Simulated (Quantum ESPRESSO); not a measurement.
**TiAs: zone-centre phonons under several settings**

```
Ti As
1.0
     0.00000    2.88157    2.88157
     2.88157    0.00000    2.88157
     2.88157    2.88157    0.00000
Ti As
1 1
Direct
  0.00000 0.00000 0.00000
  0.75000 0.75000 0.75000
```

The cell was built by a generator and needn't be a form met in nature.

All runs used Quantum ESPRESSO 7.5; potentials GBRV 1.5 PBE; k mesh 8 × 8 × 8; relaxed cell; no spin polarisation; cutoff 612 eV; occupations cold, width 0.2 eV.

| level | volume (Å³/atom) | lowest optical mode without the field (cm⁻¹) |
| --- | --- | --- |
| PBE | 23.99 | 276 |
| PBE+D2 | 23.06 | 291 |
| PBE+D3(BJ) | 23.07 | 292 |
| rPW86PBE+rVV10 | 24.36 | 274 |
| rev-vdW-DF2 | ? | ? |

What stands in the row left open?

Volume 23.62 Å³/atom; lowest optical mode without the field 285 cm⁻¹.

Caveats: pairwise dispersion overbinds metals, which lowers pressure and volume (some runs); the potentials were made for another functional, which shifts forces and pressure (some runs); before the sum rule the acoustic modes lie tens of cm⁻¹ from zero, a sign that the density grid also shifts the optical modes (some runs).

For the row left open. Caveat: the potentials were made for another functional, which shifts forces and pressure; before the sum rule the acoustic modes lie tens of cm⁻¹ from zero, a sign that the density grid also shifts the optical modes.

Timing: 5 timed runs behind this needed 5.1 to 12 min of wall time each (median 5.7 min), on one thread of Intel Xeon Platinum 8488C (Sapphire Rapids). Of these: PBE+D2 phonon run, 5.1 min; PBE phonon run, 5.7 min; rev-vdW-DF2 phonon run, 12 min. This isn't a like-for-like benchmark. The hosts were shared with other jobs.
